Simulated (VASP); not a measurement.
# TiC in VASP: relaxation of the atoms with PBEsol

Aim: the relaxation of the atoms of TiC with PBEsol.

Everything below comes from runs of VASP 6.6.1. Logs are shortened: lines on timing, memory, paths and dates and some standing lists are left out, and cuts for length are marked.

## 1. Starting point

The cell holds a slab with vacuum, 8 atoms: a = 2.975 Å, b = 2.975 Å, c = 27.100 Å, α = 90.00°, β = 90.00°, γ = 90.00°.

The cell was built by a generator and needn't be a form met in nature.

## 2. Relaxation of the atoms, PBEsol

Contents of INCAR:

```
ALGO     = Fast           # electronic algorithm
DIPOL    = 0.5 0.5 0.500
EDIFF    = 1E-7           # SCF threshold, eV
EDIFFG   = -0.02          # ionic threshold
ENCUT    = 520            # plane-wave cutoff, eV
GGA      = PS             # functional
IBRION   = 2              # ionic algorithm
IDIPOL   = 3            
ISIF     = 2              # what is computed and relaxed
ISMEAR   = 1              # smearing method
KPAR     = 2            
LASPH    = T              # aspherical terms in the spheres
LCHARG   = F              # write CHGCAR
LDIPOL   = T            
LREAL    = F              # projectors in reciprocal space
LWAVE    = F              # write WAVECAR
NELM     = 120            # most SCF steps
NSW      = 90             # ionic steps
PREC     = Accurate       # precision mode
SIGMA    = 0.1            # smearing width, eV
```

Contents of KPOINTS:

```
k-points
0
Gamma
  11 11 1
```

Contents of POSCAR:

```
TiC
1.0
    2.9754204700      0.0000000000      0.0000000000
    0.0000000000      2.9754204700      0.0000000000
    0.0000000000      0.0000000000     27.0999217200
Ti C
4 4
Direct
    0.0000000000      0.0000000000      0.3784479600
    0.5000000000      0.5000000000      0.4594826500
    0.0000000000      0.0000000000      0.5405173500
    0.5000000000      0.5000000000      0.6215520400
    0.5000000000      0.5000000000      0.3784479600
    0.0000000000      0.0000000000      0.4594826500
    0.5000000000      0.5000000000      0.5405173500
    0.0000000000      0.0000000000      0.6215520400
```

Potentials or basis: VASP PAW PBE potentials, release 64 (Ti_sv, C).

On the command line:

```
$ cat potpaw_PBE.64/Ti_sv/POTCAR potpaw_PBE.64/C/POTCAR > POTCAR
$ mpirun -np 2 vasp_std > vasp.out
```

OUTCAR:

```text
EDIFF = 1E-7
   EDIFFG = -0.02
   ENCUT = 520
   GGA = PS
   IBRION = 2
   ISIF = 2
   ISMEAR = 1
   LASPH = T
   LREAL = F
   NELM = 120
   NSW = 90
   PREC = Accurate

 ion  position               nearest neighbor table
   1  0.000  0.000  0.378-   5 2.10   5 2.10   5 2.10   5 2.10   6 2.20
   2  0.500  0.500  0.459-   6 2.10   6 2.10   6 2.10   6 2.10   5 2.20   7 2.20
   3  0.000  0.000  0.541-   7 2.10   7 2.10   7 2.10   7 2.10   8 2.20   6 2.20
   4  0.500  0.500  0.622-   8 2.10   8 2.10   8 2.10   8 2.10   7 2.20
   5  0.500  0.500  0.378-   1 2.10   1 2.10   1 2.10   1 2.10   2 2.20
   6  0.000  0.000  0.459-   2 2.10   2 2.10   2 2.10   2 2.10   1 2.20   3 2.20
   7  0.500  0.500  0.541-   3 2.10   3 2.10   3 2.10   3 2.10   4 2.20   2 2.20
   8  0.000  0.000  0.622-   4 2.10   4 2.10   4 2.10   4 2.10   3 2.20

  LATTYP: Found a simple tetragonal cell.
 ALAT       =     2.9754204700
 C/A-ratio  =     9.1079301205

  Lattice vectors:

 A1 = (   2.9754204700,   0.0000000000,   0.0000000000)
 A2 = (   0.0000000000,   2.9754204700,   0.0000000000)
 A3 = (   0.0000000000,   0.0000000000,  27.0999217200)

Analysis of symmetry for initial positions (statically):
=====================================================================
 Subroutine PRICEL returns:
 Original cell was already a primitive cell.

 Routine SETGRP: Setting up the symmetry group for a
 simple tetragonal supercell.

 Subroutine GETGRP returns: Found 16 space group operations
 (whereof  8 operations were pure point group operations)
 out of a pool of 16 trial point group operations.

The static configuration has the point symmetry C_4v.
 The point group associated with its full space group is D_4h.

Analysis of symmetry for dynamics (positions and initial velocities):
=====================================================================
 Subroutine PRICEL returns:
 Original cell was already a primitive cell.

 Routine SETGRP: Setting up the symmetry group for a
 simple tetragonal supercell.

 Subroutine GETGRP returns: Found 16 space group operations
 (whereof  8 operations were pure point group operations)
 out of a pool of 16 trial point group operations.

[... 169 lines left out ...]
  Total        1.7771795      1.7771795     -4.1340119      0.0000000      0.0000000      0.0000000
  in kB       11.8679890     11.8679890    -27.6068955      0.0000000      0.0000000      0.0000000
  external PRESSURE =      -1.2903058 kB  Pullay stress =       0.0000000 kB
[... 155 lines left out ...]
--------------------------------------- Ionic step        5  -------------------------------------------

 number of electron      63.9999973 magnetization

------------------------ aborting loop EDIFF was not reached (unconverged)  ----------------------------

  FORCE on cell =-STRESS in cart. coord.  units (eV):
  Direction    XX          YY          ZZ          XY          YZ          ZX
  --------------------------------------------------------------------------------------
  -------------------------------------------------------------------------------------
  Total        2.1439551      2.1439551     -1.6300388      0.0000000      0.0000000     -0.0000000
  in kB       14.3173138     14.3173138    -10.8853852      0.0000000      0.0000000     -0.0000000
  external PRESSURE =       5.9164142 kB  Pullay stress =       0.0000000 kB
[... 113 lines left out ...]
--------------------------------------- Ionic step        8  -------------------------------------------

 number of electron      63.9999981 magnetization

------------------------ aborting loop EDIFF was not reached (unconverged)  ----------------------------

  FORCE on cell =-STRESS in cart. coord.  units (eV):
  Direction    XX          YY          ZZ          XY          YZ          ZX
  --------------------------------------------------------------------------------------
  -------------------------------------------------------------------------------------
  Total        2.6913656      2.6913656      0.1583894      0.0000000      0.0000000     -0.0000000
  in kB       17.9729165     17.9729165      1.0577229      0.0000000      0.0000000     -0.0000000
  external PRESSURE =      12.3345186 kB  Pullay stress =       0.0000000 kB
[... 23 lines left out ...]
  FREE ENERGIE OF THE ION-ELECTRON SYSTEM (eV)
  ---------------------------------------------------
  free  energy   TOTEN  =       -77.0397627361 eV

  energy  without entropy=      -77.0388592950  energy(sigma->0) =      -77.03946159

 dipolmoment           0.000000      0.000000      0.000000 electrons x Angstroem

--------------------------------------- Ionic step        9  -------------------------------------------

 number of electron      63.9999980 magnetization

 dipolmoment           0.000000      0.000000     -0.000000 electrons x Angstroem

 Free energy of the ion-electron system (eV)
  ---------------------------------------------------
  ext. energy  EPLUGINS =         0.00000000
  ---------------------------------------------------
  free energy    TOTEN  =       -77.04014381 eV

  energy without entropy =      -77.03940983  energy(sigma->0) =      -77.03989915

 E-fermi :   0.1318     XC(G=0):  -4.8516

 val. band max:        0.1181087055   @ k =   0.0000   0.0000   0.0000
 cond. band min:       0.1401467657   @ k =   0.3636   0.2727   0.0000
 fundamental gap:      0.0220380602
 Fermi energy:         0.1318375392

 k-point     1 :       0.0000    0.0000    0.0000
  band No.  band energies     occupation
      1     -55.9946      2.00000
      2     -55.9312      2.00000
      3     -55.8108      2.00000
      4     -55.8068      2.00000
      5     -32.6322      2.00000
      6     -32.5130      2.00000
[... 850 lines left out ...]
     37       3.2343      0.00000
     38       3.3617      0.00000

------------------------ aborting loop because EDIFF is reached ----------------------------------------

 vacuum level on the upper side and lower side of the slab       (xc-potential included)        -0.094        -0.094

  FORCE on cell =-STRESS in cart. coord.  units (eV):
  Direction    XX          YY          ZZ          XY          YZ          ZX
  --------------------------------------------------------------------------------------
  -------------------------------------------------------------------------------------
  Total        2.6373265      2.6373265      0.0468261      0.0000000      0.0000000      0.0000000
  in kB       17.6120438     17.6120438      0.3127046      0.0000000      0.0000000      0.0000000
  external PRESSURE =      11.8455974 kB  Pullay stress =       0.0000000 kB
[... 23 lines left out ...]
  FREE ENERGIE OF THE ION-ELECTRON SYSTEM (eV)
  ---------------------------------------------------
  free  energy   TOTEN  =       -77.0401438138 eV

  energy  without entropy=      -77.0394098280  energy(sigma->0) =      -77.03989915

 reached required accuracy - stopping structural energy minimisation

 vacuum level on the upper side and lower side of the slab         4.530         4.530
```

OSZICAR:

```text
N       E                     dE             d eps       ncg     rms          rms(c)
DAV:   1     0.818662227105E+03    0.81866E+03   -0.33799E+04  1812   0.167E+03
DAV:   2     0.301349969647E+02   -0.78853E+03   -0.76878E+03  1780   0.519E+02
DAV:   3    -0.852244745446E+02   -0.11536E+03   -0.11245E+03  2572   0.180E+02
[... 489 lines left out ...]
RMM:  17    -0.770401434973E+02   -0.23312E-06   -0.27198E-06  1546   0.654E-03    0.401E-04
RMM:  18    -0.770401436461E+02   -0.14882E-06   -0.19603E-06  1553   0.597E-03    0.442E-04
RMM:  19    -0.770401437454E+02   -0.99258E-07   -0.14330E-06  1512   0.548E-03    0.453E-04
RMM:  20    -0.770401437999E+02   -0.54550E-07   -0.10185E-06  1512   0.512E-03    0.458E-04
RMM:  21    -0.770401438138E+02   -0.13913E-07   -0.66151E-07  1427   0.480E-03
   9 F= -.77040144E+02 E0= -.77039899E+02  d E =-.110838E-02
```

CONTCAR:

```text
TiC
   1.00000000000000
     2.9754204700000000    0.0000000000000000    0.0000000000000000
     0.0000000000000000    2.9754204700000000    0.0000000000000000
     0.0000000000000000    0.0000000000000000   27.0999217200000011
  Ti              C
     4     4
Direct
     0.0000000000000000    0.0000000000000000    0.3829482200287002
     0.5000000000000000    0.5000000000000000    0.4607077399686040
     0.0000000000000000    0.0000000000000000    0.5392922600313961
     0.5000000000000000    0.5000000000000000    0.6170517799713000
     0.5000000000000000    0.5000000000000000    0.3781728543528110
     0.0000000000000000    0.0000000000000000    0.4601320339520617
     0.5000000000000000    0.5000000000000000    0.5398679660479382
     0.0000000000000000    0.0000000000000000    0.6218271456471891

  0.00000000E+00  0.00000000E+00  0.00000000E+00
  0.00000000E+00  0.00000000E+00  0.00000000E+00
  0.00000000E+00  0.00000000E+00  0.00000000E+00
  0.00000000E+00  0.00000000E+00  0.00000000E+00
  0.00000000E+00  0.00000000E+00  0.00000000E+00
  0.00000000E+00  0.00000000E+00  0.00000000E+00
  0.00000000E+00  0.00000000E+00  0.00000000E+00
  0.00000000E+00  0.00000000E+00  0.00000000E+00
```

It took 56 min on 2 MPI ranks of Intel Xeon Platinum 8488C (Sapphire Rapids), shared host; peak memory 0.46 GiB.

What came out:

* Free energy: -77.0401 eV
* Energy gained by relaxing: 25.8 meV/atom
* Ionic steps: 9
* Largest force after relaxing: 0.011 eV/Å
* Band gap on the k mesh: none (metal or under the smearing width)

Forces on the atoms (eV/Å):
```
Ti   0.000  0.000 -0.006
Ti   0.000  0.000 -0.011
Ti   0.000  0.000  0.011
Ti   0.000  0.000  0.006
C    0.000  0.000 -0.002
C    0.000  0.000 -0.001
C    0.000  0.000  0.001
C    0.000  0.000  0.002
```

Step by step:
| step | energy change (eV) | largest force (eV/Å) | pressure (GPa) |
| --- | --- | --- | --- |
| 1 | 0.0000 | 1.6043 | -0.13 |
| 2 | -0.1836 | 0.3082 | 0.40 |
| 3 | -0.1839 | 0.3387 | 0.43 |
| 4 | -0.1945 | 0.1343 | 0.50 |
| 5 | -0.1909 | 0.1584 | 0.59 |
| 6 | -0.2019 | 0.1282 | 0.76 |
| 7 | -0.2049 | 0.1181 | 1.10 |
| 8 | -0.2056 | 0.0541 | 1.23 |
| 9 | -0.2060 | 0.0106 | 1.18 |

Final structure:
```yaml
crystal:
  lattice:
    - [2.97542, 0.00000, 0.00000]
    - [0.00000, 2.97542, 0.00000]
    - [0.00000, 0.00000, 27.09992]
  atoms:
    - { symbol: Ti, position: [0.00000, 0.00000, 0.38295] }
    - { symbol: Ti, position: [0.50000, 0.50000, 0.46071] }
    - { symbol: Ti, position: [0.00000, 0.00000, 0.53929] }
    - { symbol: Ti, position: [0.50000, 0.50000, 0.61705] }
    - { symbol: C, position: [0.50000, 0.50000, 0.37817] }
    - { symbol: C, position: [0.00000, 0.00000, 0.46013] }
    - { symbol: C, position: [0.50000, 0.50000, 0.53987] }
    - { symbol: C, position: [0.00000, 0.00000, 0.62183] }
```

Caveat: the PAW data sets were made with another functional, which shifts forces and pressure a little.
